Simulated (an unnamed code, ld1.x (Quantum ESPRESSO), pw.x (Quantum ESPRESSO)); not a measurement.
## B: does the TM potential hold in the solid?

- Element: B
- Generator: ld1.x (Quantum ESPRESSO) 7.5
- Type: norm-conserving Troullier–Martins (Kleinman–Bylander form)
- Functional: PBE
- Relativity: scalar-relativistic
- Frozen core: [He]
- Valence charge: 3
- Reference configuration: 2s2 2p1
- Partial waves: 2s (bound): rc 1.20 bohr; 2p (bound): rc 2.25 bohr; 3d channel at 0.25 Ry: rc 2.35 bohr
- Local potential: all-electron potential smoothed inside 1.45 bohr (lloc = -1)
- Core correction: a·sin(br)/r model core, default radius (core density twice the valence density)

Atomic tests: cutoffs needed: 21 Ry and 55 Ry (the cutoffs (Ry, on a coarse ladder) from which the occupation-weighted sum of valence levels, in a spherical-Bessel basis at the reference potential, stays within 10 and 1 mRy of its value at 400 Ry); ghost test: no extra level below or beside the all-electron valence levels (s, p, d, f tested) (spherical-Bessel basis up to 400 Ry, 20 bohr box); largest excitation error: +123 meV (all-electron minus pseudo) for 2s1 2p0, out of 7 test configurations.

Crystal test: diamond B in pw.x 7.5, no spin, 11³ k-points, Fermi–Dirac smearing 0.01 Ry, cutoffs 70/280 Ry. The reference is all-electron LAPW (unnamed code) with the same functional, mesh and smearing; V0 and B0 come from Birch–Murnaghan fits to the pressures at five volumes. Errors are pseudo minus all-electron; Δ is the rms difference of the E(V) curves that follow from these fits, minima aligned, over ±6 % about the mean V0. Mesh and smearing are coarse, so the numbers serve the comparison and aren't converged zero-temperature values; the lattice is a test structure that the element need not adopt.

All-electron: a0 = 4.053 Å (V0 = 8.32 Å³/atom), B0 = 175.9 GPa.

How far does the potential miss the all-electron equation of state?

mean pressure error (GPa): -4.04; a0 (Å): 4.021; a0 error (%): -0.79; B0 error (%): -1.0; Δ (meV/atom): 7.5. The largest radius (2.35 bohr) exceeds half the bond length (1.66 bohr), so the spheres overlap, which is one possible source of error among others. This is a poor potential for the solid.

```
V (Å³/atom)  P all-electron (GPa)  P pseudo (GPa)
      7.899                 10.02            5.14
      8.107                  4.78            0.38
      8.315                  0.11           -3.86
      8.523                 -4.05           -7.69
      8.731                 -7.77          -11.09
```

At the middle volume, how do free energy and pressure move when the wave cutoff is lowered (ecutrho kept at four times it)?

```tsv
cutoff (Ry)	shift of F (meV/atom)	shift of P (GPa)
32	+28.2	+1.11
42	+23.7	-0.67
56	+3.9	-0.05
```

The run at the middle volume (56 k-points, 7 iterations) took about 4.9 s on one core of a shared host (Neoverse-V2, 96 threads, 742 GiB, load 54).
